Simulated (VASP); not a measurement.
# CaO: excitons of finite momentum

CaO, Fm-3m (no. 225), 2 atoms in the cell. PBE, G0W0 and BSE; PAW potentials Ca_sv_GW, O_GW (PBE set).

GW step before the BSE: G0W0.

## Input

INCAR.step1:
```
PREC = Accurate
ENCUT = 420
ISMEAR = 0
SIGMA = 0.02
EDIFF = 1E-8
LASPH = T
KPAR = 4
LWAVE = T
LCHARG = F
```

INCAR.step2:
```
PREC = Accurate
ENCUT = 420
ISMEAR = 0
SIGMA = 0.02
EDIFF = 1E-7
LASPH = T
KPAR = 4
LWAVE = T
LCHARG = F
ALGO = Exact
NELM = 1
LOPTICS = T
ISTART = 1
NBANDS = 68
NEDOS = 2000
```

INCAR.step3:
```
PREC = Accurate
ENCUT = 420
ISMEAR = 0
SIGMA = 0.02
LASPH = T
KPAR = 4
LWAVE = T
LCHARG = F
ALGO = EVGW0
NELMGW = 1
ISTART = 1
NBANDS = 68
ENCUTGW = 120
NOMEGA = 96
OMEGAMAX = 20
NBANDSGW = 24
PRECFOCK = Fast
```

INCAR.step4:
```
PREC = Accurate
ENCUT = 420
ISMEAR = 0
SIGMA = 0.02
LASPH = T
KPAR = 4
LWAVE = F
LCHARG = F
ALGO = BSE
NBANDS = 68
NBANDSO = 4
NBANDSV = 4
IBSE = 2
NBSEEIG = 4
ENCUTGW = 120
PRECFOCK = Fast
ANTIRES = 2
OMEGAMAX = 25
CSHIFT = 0.15
NOMEGA = 1000
ISTART = 1
KPOINT_BSE = 1
```

INCAR.step5, as INCAR.step4 but for:
```
- KPOINT_BSE = 1
+ KPOINT_BSE = 3
```

INCAR.step6 to INCAR.step11 change the same tag again: KPOINT_BSE = 6, 7, 9, 11, 13, 14.

KPOINTS:
```
k-points
0
Gamma
  6 6 6
```

POSCAR:
```
CaO
1.0
    0.0000000000      2.4035556960      2.4035556960
    2.4035556960      0.0000000000      2.4035556960
    2.4035556960      2.4035556960      0.0000000000
Ca O
1 1
Direct
    0.0000000000      0.0000000000      0.0000000000
    0.5000000000      0.5000000000      0.5000000000
```

Commands (each step's output is kept before the next begins):
```
cat potpaw_PBE.64/Ca_sv_GW/POTCAR potpaw_PBE.64/O_GW/POTCAR > POTCAR
cp INCAR.step1 INCAR
mpirun -np 4 vasp_std > vasp.out
cp INCAR.step2 INCAR
mpirun -np 4 vasp_std > vasp.out
cp INCAR.step3 INCAR
mpirun -np 4 vasp_std > vasp.out
cp INCAR.step4 INCAR
mpirun -np 4 vasp_std > vasp.out
cp INCAR.step5 INCAR
mpirun -np 4 vasp_std > vasp.out
cp INCAR.step6 INCAR
mpirun -np 4 vasp_std > vasp.out
cp INCAR.step7 INCAR
mpirun -np 4 vasp_std > vasp.out
cp INCAR.step8 INCAR
mpirun -np 4 vasp_std > vasp.out
cp INCAR.step9 INCAR
mpirun -np 4 vasp_std > vasp.out
cp INCAR.step10 INCAR
mpirun -np 4 vasp_std > vasp.out
cp INCAR.step11 INCAR
mpirun -np 4 vasp_std > vasp.out
```

## Result

- Direct quasiparticle gap on the mesh (eV): 6.17
- Direct Kohn-Sham gap on the mesh (eV): 4.03

One ground state, settings moved in the last step alone:

| Settings | q (reciprocal lattice) | ε at zero frequency | First excitation (eV) | First bright (eV) | Time (s) |
|---|---|---|---|---|---|
| q point 1 | 0.000 0.000 0.000 | 2.71 | 5.505 | 5.505 | 66 |
| q point 3 | 0.333 0.000 0.000 | 1.96 | 6.118 | 6.349 | 104 |
| q point 6 | 0.333 0.167 0.000 | 1.93 | 5.671 | 5.853 | 136 |
| q point 7 | 0.500 0.167 0.000 | 1.59 | 6.030 | 6.030 | 125 |
| q point 9 | -0.167 0.167 0.000 | 2.11 | 5.936 | 5.982 | 151 |
| q point 11 | 0.500 0.333 0.000 | 1.47 | 5.446 | 5.455 | 107 |
| q point 13 | 0.500 0.500 0.000 | 1.30 | 5.094 | 6.695 | 66 |
| q point 14 | 0.500 0.333 0.167 | 1.65 | 5.612 | 5.612 | 110 |

Make-up of the lowest excitation at q = 0 on this mesh, one of several of nearly equal energy, so its shares depend on the choice among them:

| k point | From band | To band | Share |
|---|---|---|---|
| 0.000 0.000 0.000 | 6 | 9 | 0.94 |
| 0.500 0.000 0.500 | 7 | 9 | 0.01 |
| 0.500 0.500 0.000 | 7 | 9 | 0.01 |
| 0.000 0.500 0.500 | 7 | 9 | 0.01 |
| -0.167 0.000 0.000 | 7 | 9 | 0.00 |
| 0.167 0.000 0.000 | 7 | 9 | 0.00 |

Limits: The 6×6×6 mesh is coarse for a spectrum: peaks stand apart that a denser mesh merges, and ε at zero frequency comes out too high; bands, mesh and cutoff of the G0W0 step are small, so absolute energies aren't converged; the pairs hold 4 valence and 4 conduction bands, and what lies beyond is missing from ε; on so coarse a mesh the pull between electron and hole comes out too strong, so excitations lie too far below the gap.

VASP 6.6.1 took 966 s on 4 cores (Intel Xeon Platinum 8259CL @ 2.50GHz (Skylake/Cascade Lake)), a shared host.
